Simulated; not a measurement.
Two states of FeSnF6

```yaml
crystal:
  lattice:
    - [5.32918, 0.03363, -0.00022]
    - [-2.63547, 4.55735, 0.14125]
    - [-2.65508, 1.65287, 4.81757]
  atoms:
    - { symbol: F, position: [0.40337, 0.97966, 0.23947] }
    - { symbol: F, position: [0.01689, 0.19168, 0.25059] }
    - { symbol: F, position: [0.80913, 0.58831, 0.24010] }
    - { symbol: F, position: [0.58083, 0.02162, 0.75669] }
    - { symbol: Sn, position: [0.98212, 0.80604, 0.74683] }
    - { symbol: F, position: [0.19439, 0.42654, 0.75536] }
    - { symbol: Fe, position: [0.50121, 0.48803, 0.50593] }
    - { symbol: F, position: [0.99882, 0.99956, 0.99084] }
```

The numbers come from plane-wave PAW DFT: PBE, with U_eff = 2.03 eV on Fe d (all-electron-ortho-atomic projectors), 420 eV, 4×4×4 (shifted by 0, 0, 0.5 steps) k points, methfessel-paxton occupations (width 0.0267 eV). Nothing was relaxed.

State A: no moments (no spin polarisation). State B: F1 up, F3 up, Fe7 down, F8 up (collinear spin).

Q: Compare the two self-consistent states.

A: State B is lower by 361.0 meV an atom at zero smearing.

```tsv
state	free energy (meV/atom)	largest moment in a small sphere (μB)	net moment (μB/cell)	gap on mesh (eV)	pressure (GPa)	largest force (eV/Å)
A	361.0	0.00	0.00	metal	-6.4	3.60
B	0.0	3.46	2.00	0.24	-2.5	3.24
```

Origin: a cell with a point defect, so it need not be a known compound. Caveats: an odd or shifted mesh can miss the band edges, so this level's true gap may be smaller; no spin-orbit coupling, which can shift this gap by tenths of an eV; atoms or cell far from equilibrium; gaps of Fe, Co and Ni magnets come out low on these datasets; the k mesh is coarse if the cell is a metal.

Of two timed runs behind this (inputs of 8 atoms), the shorter took 37 s of wall time and the longer 2.4 min, on one thread (processor not recorded). The program was a development build.
